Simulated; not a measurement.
# linear Ir chain: how converged is the conductance?, part 2 of 4

How cheap may the settings be?

DFT PBE, plane waves, PAW; relaxation of a chain's period (the session's first sound run).

So far. Step 2 (Relaxation of atoms and period): The cell's length comes to 2.283 Å with an absolute moment of 0.65 μB a cell. That is -13 % against the start, more than a small adjustment.

### 3. Transmission, lattice sites 14, setting base run

This step: DFT PBE, plane waves, PAW; transmission of a junction in a chain.

System of this step: linear Ir chain, one atom replaced by O. The cell holds 14 atoms: 13 Ir and 1 O. Cell: a = 7.500 Å, b = 7.500 Å, c = 30.612 Å, α = 90.0°, β = 90.0°, γ = 90.0°. Vacuum lies along a and b. The structure's axis is c.

The base run has 14 atoms, a box of 7.5 Å, 420 eV and a smearing of 0.05 eV. The cell is read as a scatterer between two semi-infinite leads, named by two sites one period apart, and the states in its potential are matched to the leads' at each energy.

File input.yaml:

```yaml
crystal:
  lattice:
    - [7.5, 0.0, 0.0]
    - [0.0, 7.5, 0.0]
    - [0.0, 0.0, 30.6120056519]
  atoms:
    - { symbol: Ir, position: [0.5, 0.5, 0.0], spin: 0.46 }
    - { symbol: Ir, position: [0.5, 0.5, 0.074578596], spin: 0.46 }
    - { symbol: Ir, position: [0.5, 0.5, 0.149157192], spin: 0.46 }
    - { symbol: Ir, position: [0.5, 0.5, 0.223735788], spin: 0.46 }
    - { symbol: Ir, position: [0.5, 0.5, 0.298314384], spin: 0.46 }
    - { symbol: Ir, position: [0.5, 0.5, 0.37289298], spin: 0.46 }
    - { symbol: Ir, position: [0.5, 0.5, 0.447471576], spin: 0.46 }
    - { symbol: O, position: [0.5, 0.5, 0.5] }
    - { symbol: Ir, position: [0.5, 0.5, 0.552528424], spin: 0.46 }
    - { symbol: Ir, position: [0.5, 0.5, 0.62710702], spin: 0.46 }
    - { symbol: Ir, position: [0.5, 0.5, 0.701685616], spin: 0.46 }
    - { symbol: Ir, position: [0.5, 0.5, 0.776264212], spin: 0.46 }
    - { symbol: Ir, position: [0.5, 0.5, 0.850842808], spin: 0.46 }
    - { symbol: Ir, position: [0.5, 0.5, 0.925421404], spin: 0.46 }
magnetization:
  spin_polarized: true
kpoints:
  mp_grid: { grid: [1, 1, 4] }
scf:
  occupations: { method: fermi_dirac, width: 0.05 }
hamiltonian:
  xc: pbe
output:
  transmission:
    e_range: [-2, 2]
    de: 0.035
    kmesh: [1, 1]
    reduced_basis: true
    leads: [[13, 0]]
  write_potential: true
  write_density: true
  volumetric_format: npy
```

On the command line:

```bash
> dft run input.yaml --threads 4 --pin off --max-ram 8192MiB --backend cpu --events-out ev --progress --plain --runs-dir out
```

Numbers of over 12 decimals in the logs are rounded to 6 here.

The log of the run:

```text
[...]
Crystal: 14 atoms, lattice volume = 1721.925 Å³
Basis set: ecut = 420 eV, 33727 PW (Γ)
Bands: 140, of which v1, the nominal top of the filled ones, is band 114 counted from 1 (113 counted from 0)
Symmetry: 16 space group operations
[...]
k-points: 3 of 4
[...]
Starting moments: Σ|m| = 5.98 μB on 13 of 14 sites
[...]
SCF iter  13: F=-155673.895208 eV  HF=-155673.895208 eV  |F-HF|=1.48e-8  |Δ(HF+E_count)|=   1.91e-8  Δρ=4.87e-7 (↑3.00e-7 ↓4.87e-7)  dr2=1.86e-8  dr2_m=9.18e-10  M=7.948 μB ∫|m|=8.013 μB  ethr=1.47e-11  ⟨swp⟩=11.0  Hψ=3225  notcnv=0
SCF 1 converged in 13 iterations: F = -155673.895208 eV  dr2 = 1.86e-8
[...]
transmission: 76 of 456 steps passed
transmission: 114 of 456 steps passed
[...]
transmission: 456 of 456 steps passed
WARN: The output density's exchange-correlation potential varies sharply where the density is thin. Do not read a vacuum level from v_tot or v_xc, or from such a field of the output density. On a cell that repeats whose density bears no net charge and no dipole along the vacuum's axis use v_es (v_loc + v_h of the components); under efield.dipole_correction with no amplitude use v_es + v_field, which holds any externa [...]
SCF converged after 13 iterations
Magnetization: 7.9482 μB (117.4741 up, 109.5259 down)
Absolute magnetization: 8.0129 μB (∫|ρ↑−ρ↓|, with the PAW one-centre terms)
[...]
Per-site moments (μB) at R_I (Å): [(0.473350, 0.941738), (0.468955, 0.941738), (0.463998, 0.941738), (0.458428, 0.941738), (0.501123, 0.941738), (0.516964, 0.941738), (0.087626, 0.663300), (-0.00959459, 0.663300), (0.087626, 0.663300), (0.516964, 0.941738), (0.501123, 0.941738), (0.458428, 0.941738), (0.463998, 0.941738), (0.468955, 0.941738)]
Free energy (F): -155673.895208 eV
[...]
Internal energy: -155673.670691 eV  (E = F + TS)
E sigma→0 (E₀):  -155673.782949 eV
Entropy (-TS):   -0.224517 eV (-16.037 meV/atom)
Fermi energy:    -2.339614 eV
[...]
--- Band table (eV; the first three rows and the last of 6) ---
  k-point 0 ↑: bands = [... 110 lower, -2.8258, -2.8256, -2.7106, -2.7103, -2.6699, -2.6697, -2.4179, -2.2257, ... 22 higher]
  k-point 1 ↑: bands = [... 110 lower, -2.8005, -2.7219, -2.7218, -2.6874, -2.6661, -2.6660, -2.4730, -2.1882, ... 22 higher]
  k-point 2 ↑: bands = [... 110 lower, -2.7373, -2.6632, -2.6631, -2.6293, -2.5851, -2.5851, -2.5351, -2.5351, ... 22 higher]
  k-point 2 ↓: bands = [... 110 lower, -2.2958, -2.2698, -2.2670, -2.2585, -2.1744, -2.1723, -2.0972, -2.0955, ... 22 higher]
--- Transmission ---
  basis      : 497 plane waves across, 38 finite elements along
  points     : 1, standing for a mesh of 1 x 1
  filling    : by the input's occupations and mesh, since the crystals that have channels conduct as metals do. If one of these is a semiconductor, that mesh has misplaced its level
  energies   : 115 from -2.000000 to 1.990000 eV about the Fermi level, 0.035000 eV apart; the leads are filled to 0.000000 eV, and channels, transmission and decay are at -0.005000 eV
  crystal 0  : Ir1, at the sites [13, 0], period 2.2830 Å, over 29.68 Å; its Hamiltonian steps by up to 35.5 meV: too much for a lead, lay more layers or, if its atoms are ordered, name the step of that order
    offset         : up to 0.0000 Å between an atom of the period and one for which it stands
    filled         : 12.9 meV over the level at which it is neutral
    channels       : 4.000000e0 up, 6.000000e0 down
    conductance    : 6.8872e14 S/m² at 300 K; may be off by some 0.0 % by where its bands' edges are placed, 0.0 % from the distance to neutral
  junction   : crystal 0 to crystal 0, 0.44 to 28.77 Å
    transmission   : 3.018583e0 up, 3.066321e0 down
    error estimate : 3.056534e-4 up, 1.211389e-3 down from the reduction of the transverse basis, at the most 1.886608e-3 at -0.355000 eV
    conductance    : 4.1887e14 S/m² at 300 K (4.1885e14 on every other energy)
    error estimate : 0.0 % from the energy spacing and 0.0 % from band edges of the leads and from resonances (wavevectors taken as independent; lower de), 0.0 % from the reduction of the transverse basis, 0.2 % from the steps of its leads' Hamiltonians or their offsets (lay more layers), 0.0 % from the distance to neutral
    resistance     : 7.8204e-4 Ω µm² beyond half of each lead's own
```

It took 3.8 min on 4 threads of Arm Neoverse N1, shared host; peak memory 4.4 GiB; 14 min of CPU time.

In the SCF lines HF is the Harris–Foulkes energy and dr2 the Hartree energy of the density residual, in eV; the loop may stop once dr2 is under the threshold and the program's other checks hold. Hψ counts applications of the Hamiltonian.

This step gave:

| Item | Value |
| --- | --- |
| energy at zero smearing | -155673.7829 eV |
| total moment | 7.948 μB |
| absolute moment | 8.013 μB |
| transmission at the energy nearest the Fermi level, spin up | 3.019 |
| transmission at the energy nearest the Fermi level, spin down | 3.066 |
| channels at the energy nearest the Fermi level, spin up | 4 |
| channels at the energy nearest the Fermi level, spin down | 6 |
| step of the lead's Hamiltonian | 35.5 meV |
| conductance of the lead as this run defines it | 5.000 G₀ |
| conductance of the junction | 3.041 G₀ |

Table of transmission by energy, zero at the Fermi level:

```tsv
energy (eV)	spin up	spin down
-2.000	2.56	2.29
-1.895	2.67	2.68
-1.790	2.77	2.80
-1.685	2.80	2.86
-1.615	2.81	2.88
-1.510	2.85	2.90
-1.405	2.89	2.92
-1.300	2.94	2.97
-1.195	3.00	3.05
-1.090	3.06	3.10
-0.985	3.10	3.20
-0.915	3.13	3.28
-0.845	3.17	3.31
-0.810	3.19	3.31
-0.705	3.22	3.27
-0.600	3.34	3.22
-0.495	4.20	3.15
-0.460	4.45	3.13
-0.390	3.45	3.09
-0.285	3.00	3.06
-0.215	3.00	3.06
-0.110	3.01	3.08
-0.005	3.02	3.07
0.100	3.03	3.03
0.205	3.03	2.99
0.310	3.02	2.98
0.415	3.01	2.99
0.485	3.01	2.99
0.590	3.01	2.99
0.695	2.98	2.99
0.800	2.85	2.98
0.905	2.73	2.98
1.010	2.64	2.98
1.115	2.57	2.97
1.185	2.52	2.90
1.290	2.46	2.75
1.395	2.39	2.66
1.500	2.31	2.60
1.605	2.20	2.55
1.710	2.01	2.51
1.815	1.64	2.45
1.885	1.14	2.40
```

Open channels of the lead against energy, zero at the Fermi level:

```tsv
energy (eV)	spin up	spin down
-2.000	4	3
-1.790	6	4
-1.615	6	4
-1.405	6	4
-1.195	6	6
-0.985	6	6
-0.810	6	6
-0.600	6	6
-0.390	6	6
-0.215	4	6
-0.005	4	6
0.205	4	6
0.415	4	4
0.590	4	4
0.800	3	4
1.010	3	4
1.185	3	3
1.395	3	3
1.605	3	3
1.815	3	3
```

Site moment by atom:

```tsv
atom	site moment (μB)
Ir1	0.473
Ir2	0.469
Ir3	0.464
Ir4	0.458
Ir5	0.501
Ir6	0.517
Ir7	0.088
O8	-0.010
Ir9	0.088
Ir10	0.517
Ir11	0.501
Ir12	0.458
Ir13	0.464
Ir14	0.469
```

By hand: the program gives 4.1887 × 10^14 S/m² over the cell's cross-section of 56.25 Å² = 5.625 × 10^-19 m², so one cell conducts 2.356 × 10^-4 S. Divided by G0 = 2e²/h = 7.748 × 10^-5 S this is 3.04 G0, a resistance of 4.24 kΩ.

The conductance is 3.04 G₀, with 4 spin-up and 6 spin-down channels open in the lead. The lead's Hamiltonian steps by 35.5 meV, which the program calls too much for a lead.

### 4. The open system, lattice sites 8, k-mesh 1×1×8

System of this step: linear Ir chain, one atom replaced by O. The cell holds 8 atoms: 7 Ir and 1 O. Cell: a = 7.500 Å, b = 7.500 Å, c = 16.914 Å, α = 90.0°, β = 90.0°, γ = 90.0°. Vacuum lies along a and b. The structure's axis is c.

From the base run, the number of lead atoms is changed: the potential has to level off between the scatterer and its image for the ends to act as leads. Against the base run, the mesh along the wire has 8 points against 4.

File input.yaml:

```yaml
crystal:
  lattice:
    - [7.5, 0.0, 0.0]
    - [0.0, 7.5, 0.0]
    - [0.0, 0.0, 16.9140032297]
  atoms:
    - { symbol: Ir, position: [0.5, 0.5, 0.0], spin: 0.46 }
    - { symbol: Ir, position: [0.5, 0.5, 0.13497694], spin: 0.46 }
    - { symbol: Ir, position: [0.5, 0.5, 0.269953881], spin: 0.46 }
    - { symbol: Ir, position: [0.5, 0.5, 0.404930821], spin: 0.46 }
    - { symbol: O, position: [0.5, 0.5, 0.5] }
    - { symbol: Ir, position: [0.5, 0.5, 0.595069179], spin: 0.46 }
    - { symbol: Ir, position: [0.5, 0.5, 0.730046119], spin: 0.46 }
    - { symbol: Ir, position: [0.5, 0.5, 0.86502306], spin: 0.46 }
magnetization:
  spin_polarized: true
kpoints:
  mp_grid: { grid: [1, 1, 8] }
scf:
  occupations: { method: fermi_dirac, width: 0.05 }
hamiltonian:
  xc: pbe
output:
  transmission:
    e_range: [-2, 2]
    de: 0.035
    kmesh: [1, 1]
    reduced_basis: true
    leads: [[7, 0]]
  write_potential: true
  write_density: true
  volumetric_format: npy
```

The log of the run:

```text
[...]
Crystal: 8 atoms, lattice volume = 951.413 Å³
Basis set: ecut = 420 eV, 18617 PW (Γ)
Bands: 77, of which v1, the nominal top of the filled ones, is band 63 counted from 1 (62 counted from 0)
Symmetry: 16 space group operations
[...]
k-points: 5 of 8
[...]
Starting moments: Σ|m| = 3.22 μB on 7 of 8 sites
[...]
SCF iter   1: F=—  HF=-84081.602664 eV  |F-HF|=—  |Δ(HF+E_count)|=         —  Δρ=1.69e-2 (↑1.69e-2 ↓1.32e-2)  dr2=4.50e0  dr2_m=5.18e-1  M=4.920 μB ∫|m|=4.928 μB  β_m=0.30  ethr=3.10e-3  ⟨swp⟩=8.8  Hψ=3011  notcnv=0  defer=2
[...]
SCF iter  14: F=-84084.760599 eV  HF=-84084.760599 eV  |F-HF|=1.81e-8  |Δ(HF+E_count)|=   5.65e-9  Δρ=8.94e-7 (↑2.78e-7 ↓8.94e-7)  dr2=2.08e-8  dr2_m=1.94e-9  M=4.455 μB ∫|m|=4.485 μB  ethr=1.10e-11  ⟨swp⟩=3.0  Hψ=1657  notcnv=0
SCF 1 converged in 14 iterations: F = -84084.760599 eV  dr2 = 2.08e-8
[...]
transmission: 42 of 252 steps passed
transmission: 63 of 252 steps passed
[...]
transmission: 252 of 252 steps passed
[...]
SCF converged after 14 iterations
Magnetization: 4.4546 μB (64.7273 up, 60.2727 down)
Absolute magnetization: 4.4858 μB (∫|ρ↑−ρ↓|, with the PAW one-centre terms)
[...]
Per-site moments (μB) at R_I (Å): [(0.437498, 0.941738), (0.547325, 0.941738), (0.606466, 0.941738), (0.110791, 0.663300), (-0.00107422, 0.663300), (0.110791, 0.663300), (0.606466, 0.941738), (0.547325, 0.941738)]
Free energy (F): -84084.760599 eV
[...]
Internal energy: -84084.631516 eV  (E = F + TS)
E sigma→0 (E₀):  -84084.696058 eV
Entropy (-TS):   -0.129082 eV (-16.135 meV/atom)
Fermi energy:    -2.410424 eV
[...]
--- Band table (eV; the first three rows and the last of 10) ---
  k-point 0 ↑: bands = [... 59 lower, -3.1104, -2.8875, -2.8849, -2.8152, -2.8143, -2.6705, -1.9549, -1.4071, ... 10 higher]
  k-point 1 ↑: bands = [... 59 lower, -2.9685, -2.8992, -2.8969, -2.8086, -2.8075, -2.7034, -1.9644, -1.5499, ... 10 higher]
  k-point 2 ↑: bands = [... 59 lower, -2.8619, -2.8619, -2.8165, -2.7969, -2.7955, -2.7657, -2.0400, -1.7432, ... 10 higher]
  k-point 4 ↓: bands = [... 59 lower, -2.4061, -2.1970, -2.1939, -2.1114, -1.9889, -1.9889, -1.9621, -1.8898, ... 10 higher]
--- Transmission ---
  basis      : 497 plane waves across, 21 finite elements along
  points     : 1, standing for a mesh of 1 x 1
[...]
filled         : 26.7 meV under the level at which it is neutral
    channels       : 4.000000e0 up, 6.000000e0 down
[...]
junction   : crystal 0 to crystal 0, 0.44 to 15.07 Å
    transmission   : 3.031736e0 up, 3.078822e0 down
[...]
conductance    : 4.2063e14 S/m² at 300 K (4.2062e14 on every other energy)
[...]
resistance     : 7.7107e-4 Ω µm² beyond half of each lead's own
```

Wall time 1.8 min (4 threads); peak memory 2.1 GiB.

The run finished; it serves as a test, and its numbers are not taken as the result.

### 5. Transmission between the leads, lattice sites 10, k-mesh 1×1×6

System of this step: linear Ir chain, one atom replaced by O. The cell holds 10 atoms: 9 Ir and 1 O. Cell: a = 7.500 Å, b = 7.500 Å, c = 21.480 Å, α = 90.0°, β = 90.0°, γ = 90.0°. Vacuum lies along a and b. The structure's axis is c.

From the base run, the number of lead atoms is changed: the potential has to level off between the scatterer and its image for the ends to act as leads. Against the base run, the mesh along the wire has 6 points against 4.

File input.yaml:

```yaml
crystal:
  lattice:
    - [7.5, 0.0, 0.0]
    - [0.0, 7.5, 0.0]
    - [0.0, 0.0, 21.4800040371]
  atoms:
    - { symbol: Ir, position: [0.5, 0.5, 0.0], spin: 0.46 }
    - { symbol: Ir, position: [0.5, 0.5, 0.106284915], spin: 0.46 }
    - { symbol: Ir, position: [0.5, 0.5, 0.21256983], spin: 0.46 }
    - { symbol: Ir, position: [0.5, 0.5, 0.318854745], spin: 0.46 }
    - { symbol: Ir, position: [0.5, 0.5, 0.42513966], spin: 0.46 }
    - { symbol: O, position: [0.5, 0.5, 0.5] }
    - { symbol: Ir, position: [0.5, 0.5, 0.57486034], spin: 0.46 }
    - { symbol: Ir, position: [0.5, 0.5, 0.681145255], spin: 0.46 }
    - { symbol: Ir, position: [0.5, 0.5, 0.78743017], spin: 0.46 }
    - { symbol: Ir, position: [0.5, 0.5, 0.893715085], spin: 0.46 }
magnetization:
  spin_polarized: true
kpoints:
  mp_grid: { grid: [1, 1, 6] }
scf:
  occupations: { method: fermi_dirac, width: 0.05 }
hamiltonian:
  xc: pbe
output:
  transmission:
    e_range: [-2, 2]
    de: 0.035
    kmesh: [1, 1]
    reduced_basis: true
    leads: [[9, 0]]
  write_potential: true
  write_density: true
  volumetric_format: npy
```

The log of the run:

```text
[...]
Crystal: 10 atoms, lattice volume = 1208.250 Å³
Basis set: ecut = 420 eV, 23615 PW (Γ)
Bands: 98, of which v1, the nominal top of the filled ones, is band 80 counted from 1 (79 counted from 0)
Symmetry: 16 space group operations
[...]
k-points: 4 of 6
[...]
Starting moments: Σ|m| = 4.14 μB on 9 of 10 sites
[...]
filled         : 14.9 meV under the level at which it is neutral
    channels       : 4.000000e0 up, 6.000000e0 down
[...]
junction   : crystal 0 to crystal 0, 0.44 to 19.64 Å
    transmission   : 3.019369e0 up, 3.061775e0 down
[...]
conductance    : 4.1854e14 S/m² at 300 K (4.1852e14 on every other energy)
[...]
resistance     : 7.8276e-4 Ω µm² beyond half of each lead's own
[key lines of the parts left out:]
SCF converged after 13 iterations
Magnetization: 4.7106 μB (81.8553 up, 77.1447 down)
Free energy (F): -107947.957892 eV
Fermi energy:    -2.390186 eV
```

It took 2.3 min on 4 threads; peak memory 2.7 GiB; 8.6 min of CPU time.

Side by side:

```tsv
quantity	unsound run	this run	difference
total moment (μB)	4.4546	4.7106	-0.256
absolute moment (μB)	4.4858	4.8237	-0.338
transmission at the energy nearest the Fermi level, spin up	3.0317	3.0194	0.0124
transmission at the energy nearest the Fermi level, spin down	3.0788	3.0618	0.0170
step of the lead's Hamiltonian (meV)	72.3	9.1	63.2
conductance of the lead as this run defines it (G₀)	5.0000	5.0001	-7.3e-5
conductance of the junction (G₀)	3.0537	3.0385	0.0152
```

The two runs differ clearly in the step of the lead's Hamiltonian: 72.3 meV against 9.1 meV.

Transmission against energy, zero at the Fermi level:

```tsv
energy (eV)	spin up	spin down
-2.000	2.49	2.29
-1.790	2.66	2.83
-1.615	2.79	2.89
-1.405	2.90	2.93
-1.195	3.01	3.06
-0.985	3.10	3.22
-0.810	3.11	3.33
-0.600	3.21	3.23
-0.390	4.66	3.12
-0.215	2.99	3.08
-0.005	3.02	3.06
0.205	3.03	2.96
0.415	3.02	2.95
0.590	3.01	2.96
0.800	2.93	2.97
1.010	2.69	2.97
1.185	2.56	2.90
1.395	2.42	2.68
1.605	2.23	2.57
1.815	1.84	2.46
```

The conductance is 3.04 G₀, with 4 spin-up and 6 spin-down channels open in the lead. The conductance lies -0.1 % from that of the first transmission run. The lead's Hamiltonian steps by 9.1 meV, which the program lets pass, though it counts in the error estimate.

### 6. The open system, lattice sites 22, k-mesh 1×1×3

System of this step: linear Ir chain, one atom replaced by O. The cell holds 22 atoms: 21 Ir and 1 O. Its edges and angles: a = 7.500 Å, b = 7.500 Å, c = 48.876 Å, α = 90.0°, β = 90.0°, γ = 90.0°. Vacuum lies along a and b. The structure's axis is c.

From the base run, the number of lead atoms is changed: the potential has to level off between the scatterer and its image for the ends to act as leads. Against the base run, the mesh along the wire has 3 points against 4.

File input.yaml:

```yaml
crystal:
  lattice:
    - [7.5, 0.0, 0.0]
    - [0.0, 7.5, 0.0]
    - [0.0, 0.0, 48.8760088816]
  atoms:
    - { symbol: Ir, position: [0.5, 0.5, 0.0], spin: 0.46 }
    - { symbol: Ir, position: [0.5, 0.5, 0.046710042], spin: 0.46 }
    - { symbol: Ir, position: [0.5, 0.5, 0.093420083], spin: 0.46 }
    - { symbol: Ir, position: [0.5, 0.5, 0.140130125], spin: 0.46 }
    - { symbol: Ir, position: [0.5, 0.5, 0.186840166], spin: 0.46 }
    - { symbol: Ir, position: [0.5, 0.5, 0.233550208], spin: 0.46 }
    - { symbol: Ir, position: [0.5, 0.5, 0.280260249], spin: 0.46 }
    - { symbol: Ir, position: [0.5, 0.5, 0.326970291], spin: 0.46 }
    - { symbol: Ir, position: [0.5, 0.5, 0.373680332], spin: 0.46 }
    - { symbol: Ir, position: [0.5, 0.5, 0.420390374], spin: 0.46 }
    - { symbol: Ir, position: [0.5, 0.5, 0.467100415], spin: 0.46 }
    - { symbol: O, position: [0.5, 0.5, 0.5] }
    - { symbol: Ir, position: [0.5, 0.5, 0.532899585], spin: 0.46 }
    - { symbol: Ir, position: [0.5, 0.5, 0.579609626], spin: 0.46 }
    - { symbol: Ir, position: [0.5, 0.5, 0.626319668], spin: 0.46 }
    - { symbol: Ir, position: [0.5, 0.5, 0.673029709], spin: 0.46 }
    - { symbol: Ir, position: [0.5, 0.5, 0.719739751], spin: 0.46 }
    - { symbol: Ir, position: [0.5, 0.5, 0.766449792], spin: 0.46 }
    - { symbol: Ir, position: [0.5, 0.5, 0.813159834], spin: 0.46 }
    - { symbol: Ir, position: [0.5, 0.5, 0.859869875], spin: 0.46 }
    - { symbol: Ir, position: [0.5, 0.5, 0.906579917], spin: 0.46 }
    - { symbol: Ir, position: [0.5, 0.5, 0.953289958], spin: 0.46 }
magnetization:
  spin_polarized: true
kpoints:
  mp_grid: { grid: [1, 1, 3] }
scf:
  occupations: { method: fermi_dirac, width: 0.05 }
hamiltonian:
  xc: pbe
output:
  transmission:
    e_range: [-2, 2]
    de: 0.035
    kmesh: [1, 1]
    reduced_basis: true
    leads: [[21, 0]]
  write_potential: true
  write_density: true
  volumetric_format: npy
```

The log of the run:

```text
[...]
Crystal: 22 atoms, lattice volume = 2749.275 Å³
Basis set: ecut = 420 eV, 53763 PW (Γ)
Bands: 224, of which v1, the nominal top of the filled ones, is band 182 counted from 1 (181 counted from 0)
Symmetry: 16 space group operations
[...]
k-points: 2 of 3
[...]
Starting moments: Σ|m| = 9.66 μB on 21 of 22 sites
[...]
filled         : 1.2 meV under the level at which it is neutral
    channels       : 4.000000e0 up, 6.000000e0 down
[...]
junction   : crystal 0 to crystal 0, 0.44 to 47.04 Å
    transmission   : 3.027230e0 up, 3.054441e0 down
[...]
conductance    : 4.1858e14 S/m² at 300 K (4.1860e14 on every other energy)
[...]
resistance     : 7.7899e-4 Ω µm² beyond half of each lead's own
[key lines of the parts left out:]
SCF converged after 15 iterations
Magnetization: 12.4505 μB (187.7253 up, 175.2747 down)
Free energy (F): -251125.981897 eV
Fermi energy:    -2.342677 eV
```

Run time: 6.9 min. Hardware: 4 threads; peak memory 6.4 GiB; 25 min of CPU time.

The conductance is 3.04 G₀, with 4 spin-up and 6 spin-down channels open in the lead. The conductance lies -0.1 % from that of the first transmission run. The lead's Hamiltonian steps by 40.0 meV, which the program calls too much for a lead.

(Part 2 of 4 ends here.)

[Logs are printed without paths, hosts, clocks, repeated set-up lines and the standing remarks that a program may print on its own settings, such as how far it seeks lower states.]

[Hosts, paths, dates, database ids (printed as entryN), source tags and the programs' standing remarks are cut or masked in the printed files.]
